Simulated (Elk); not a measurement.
# A metal with nuclear charge 48.93 (Cd–In)

In a virtual crystal each site holds one averaged atom with a fractional nuclear charge, a model of a random alloy or of doping without local disorder.

Elk 11.2.3 (with local patches), all-electron APW+lo, PBEsol, scalar-relativistic bands, R·Kmax = 7.5, lmax = 8, energies extrapolated to zero smearing, Fermi–Dirac smearing of 0.054 eV, spheres of 2.60 bohr, meshes bcc 14×14×14, fcc 14×14×14, hcp 13×13×7; all structures at 27.21 Å³/atom, hcp at c/a = 1.62. For eight real non-magnetic metals such differences agreed with a second LAPW code within 2 meV/atom on the same meshes, but the meshes themselves leave up to 10 meV/atom. N(EF) comes from the interpolated density of states. The volume was set, not relaxed.

```csv
structure,"E − E(bcc, no spin) (meV/atom)","N(EF), interpolated DOS (states/eV/atom)"
bcc,0.0,?
fcc,-13.0,0.42
hcp,-8.4,?
```

(1) Give the missing entry: row "bcc", column "N(EF), interpolated DOS (states/eV/atom)".

(2) What belongs in the row "hcp", column "N(EF), interpolated DOS (states/eV/atom)"?

## Answers

(1) 0.45.

(2) 0.43.

Cost: 3 timed runs behind this took 21 to 46 s of wall time each, on one thread of Arm Neoverse N1. Launch command: `OMP_NUM_THREADS=1 elk`. The hosts were shared with other jobs.
